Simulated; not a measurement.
Two free-standing sheets computed with an electronic-structure code: LaBi (honeycomb monolayer, relaxed with r2SCAN, a = 5.394 Å); SrTe (honeycomb monolayer, relaxed with r2SCAN, a = 5.434 Å). Levels count from the vacuum; they are Kohn-Sham or hybrid levels of free sheets, without interface dipoles, strain from stacking or quasiparticle shifts. Computed values alone, no measurements; non-magnetic cells, some hypothetical.

```csv
level,LaBi valence top (eV),LaBi conduction bottom (eV),SrTe valence top (eV),SrTe conduction bottom (eV)
PBE,-3.99,-2.73,-4.81,-2.18
r2SCAN,-4.16,-2.50,-5.02,-1.80
HSE06,-4.43,-2.50,-5.30,-1.92
HSE06+SOC,-4.15,-2.50,-5.17,-1.92
PBE0,-4.77,-2.17,-5.68,-1.60
```

(1) Work out the band offsets of the pair with HSE06+SOC.

(2) Which type of alignment is that, and where do carriers collect?

(3) What is the lattice mismatch?

(4) Do the edges of SrTe straddle the water redox levels at pH 0, −4.44 and −5.67 eV?

Results:

(1) Valence offset: -4.15 − (-5.17) = 1.02 eV, with LaBi on top. Conduction offset: |-2.50 − (-1.92)| = 0.58 eV, with LaBi lower.

(2) Type I: both edges of LaBi lie inside the gap of SrTe, so electrons and holes collect in LaBi. All levels in the table give this type.

(3) (5.434 − 5.394)/5.394 = +0.7 %, small enough for a commensurate stack with little strain.

(4) The conduction bottom, -1.92 eV, lies 2.52 eV above H⁺/H₂, and the valence top, -5.17 eV, 0.50 eV above O₂/H₂O: no.

Only the levels marked +SOC include spin-orbit coupling.

Where an edge lies off the special points, it is a point of the mesh or the k point where a search put PBE's edge or least direct gap, reused for the other functionals, whose own edges may lie a little apart; PBE's own value is read along its path and can be a few hundredths of an eV high.

Run times: 14 timed runs behind this (inputs of 2 atoms) needed 4.4 s to 2.5 min of wall time each (median 28 s), on 2 threads of AMD EPYC 7R13 (Zen 3), plus one NVIDIA H100 GPU for 10 of the runs. For example: PBE band structure (2 runs), 7.6 to 9.4 s each on 2 threads; HSE06 single point (2 runs), 35 s to 1.8 min each on one NVIDIA H100 GPU, with 2 threads. The times give a sense of scale, and aren't a controlled comparison. The hosts were shared with other jobs. The program was a development build.
